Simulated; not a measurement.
## What DFT gives for RbScS$_{2}$

```
Rb Sc S
1.0
     1.92055    3.32886    0.00381
    -1.91732    3.32699   -0.00425
     0.01482   -2.21911    7.56513
Rb Sc S
1 1 2
Direct
  0.01728 0.98316 0.99125
  0.52005 0.49381 0.48427
  0.24050 0.24722 0.69560
  0.75023 0.78455 0.32294
```

Level: BLYP, no spin polarisation; 420 eV; 6×6×3 (shifted by 0, 0, 0.5 steps) mesh; fermi-dirac occupations (width 0.1 eV); the program, fixed geometry.

Problem. Where is the largest force?

Solution. The largest is on Sc2: 2.05 eV/Å, components (-0.35, -0.51, 1.96). It makes 133° with the line to a nearest neighbour, S4 at 2.42 Å.

Problem. Which element gives electrons and which takes them?

Solution. Bader charges in e: Rb +0.76, Sc +1.78, S -1.27. In the mean Sc gives up most and S takes most.

Problem. What is the band gap?

Solution. The gap on the k mesh is 1.67 eV; the mesh may miss the band edges, so the true gap of this level can be smaller.

Problem. Is the cell too large or too small?

Solution. The pressure is 4.3 GPa (compression positive), so with the atoms held at these fractions the cell would first expand; the forces are large, so a full relaxation may end otherwise. The principal stresses 2.0, 4.9, 6.1 GPa differ, so its shape would change too.

Origin: a strained cell with displaced atoms, so it need not be a known compound. Caveats: an odd or shifted mesh can miss the band edges, so this level's true gap may be smaller; atoms or cell far from equilibrium; forces of this functional can be a tenth off on these datasets.

The run behind this (4 atoms in its input) took 39 s of wall time on 2 threads (processor not recorded). The program was a development build.
